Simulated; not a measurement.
# SiB₃: a bulk modulus from differences

The structure comes from a proposed guess, relaxed at this level; another structure or a mixture of phases may lie lower.

Method: DFT PBE, scalar-relativistic, plane waves, PAW. The final run on the 16-atom cell used 420 eV, a Γ-centred 6×6×6 mesh, 0.10 eV smearing and no spin polarisation.

```cif
data_structure
_symmetry_space_group_name_H-M 'P 1'
_symmetry_Int_Tables_number 1
_cell_length_a 5.6591
_cell_length_b 5.6591
_cell_length_c 5.6591
_cell_angle_alpha 67.241
_cell_angle_beta 67.241
_cell_angle_gamma 67.241
_cell_volume 147.99
loop_
_atom_site_label
_atom_site_type_symbol
_atom_site_fract_x
_atom_site_fract_y
_atom_site_fract_z
_atom_site_occupancy
Si1 Si 0.41252 0.41252 0.41252 1
Si2 Si 0.58748 0.58748 0.58748 1
Si3 Si 0.19852 0.19852 0.19852 1
Si4 Si 0.80148 0.80148 0.80148 1
B1 B 0.05102 0.05102 0.60392 1
B2 B 0.05102 0.60392 0.05102 1
B3 B 0.60392 0.05102 0.05102 1
B4 B 0.19059 0.72973 0.19059 1
B5 B 0.19059 0.19059 0.72973 1
B6 B 0.72973 0.19059 0.19059 1
B7 B 0.94898 0.39608 0.94898 1
B8 B 0.94898 0.94898 0.39608 1
B9 B 0.39608 0.94898 0.94898 1
B10 B 0.27027 0.80941 0.80941 1
B11 B 0.80941 0.27027 0.80941 1
B12 B 0.80941 0.80941 0.27027 1
```

The cell was set to several volumes, with shape and atoms relaxed at each where symmetry leaves them free. Pressure is positive in compression, and energies count from the lowest row. No row has a gap on its mesh.

| row | V (Å³/atom) | P (GPa) | ΔE (meV/atom) |
| --- | --- | --- | --- |
| 1 | 8.140 | 28.81 | 90.7 |
| 2 | 8.417 | 20.10 | 48.6 |
| 3 | 8.695 | ? | ? |
| 4 | 8.972 | 5.82 | 4.9 |
| 5 | 9.250 | 0.00 | 0.0 |
| 6 | 9.527 | -5.06 | 4.5 |
| 7 | 9.805 | -9.44 | 17.1 |
| 8 | 10.175 | -14.33 | 44.7 |

Task: Find B = −V·ΔP/ΔV from rows 4 and 6 and from rows 1 and 2, and from the two its slope B′ and its value B0 at zero pressure.

Result: Rows 4 and 6 give −(8.972 + 9.527)/2 × (-5.06 − (5.82))/(9.527 − 8.972) = 181.3 GPa at a mean pressure of 0.38 GPa. Rows 1 and 2 give −(8.140 + 8.417)/2 × (20.10 − (28.81))/(8.417 − 8.140) = 260.3 GPa at a mean pressure of 24.45 GPa. So B′ = (260.3 − 181.3)/(24.45 − (0.38)) = 3.28 and B0 = 181.3 − 3.28 × (0.38) = 180.1 GPa. A third-order Birch–Murnaghan fit to all the energies gives B0 = 179.6 GPa and B′ = 3.6.

Task: Estimate the pressure and energy of row 3.

Result: From row 5, V0 = 9.250 × (1 + (0.00)/180.1) = 9.250 Å³/atom. Murnaghan's form P = (B0/B′)·[(V0/V)^B′ − 1] gives (180.1/3.28) × [(9.250/8.695)^3.28 − 1] = 12.36 GPa; the computed pressure is 12.48 GPa, so the estimate is off by -0.12 GPa. The work of compression from row 4, with the mean of the two pressures, gives ΔE = 4.9 + (12.36 + 5.82)/2 × (8.972 − 8.695)/160.2 × 1000 = 20.6 meV/atom (1 eV/Å³ = 160.2 GPa); the computed value is 20.6 meV/atom.

All volumes keep the k mesh of the relaxed cell. A later test with randomly moved atoms came back to the same energy, though modes that don't fit the test's cell weren't probed.

Wall time of the runs with 16 atoms in the input, where recorded: PBE cell relaxation (2 runs), 16 to 35 s each; PBE fixed-volume relaxation (7 runs), 26 to 36 s each. They ran on one thread of AMD EPYC 9R45 (Zen 5). Launch command: `dft run input.yaml --threads 1 --pin off --max-ram 2560MiB --backend cpu --events-out ev --progress --plain --runs-dir out`. The times give a sense of scale, and aren't a controlled comparison. The hosts were shared, and the program was a development build.
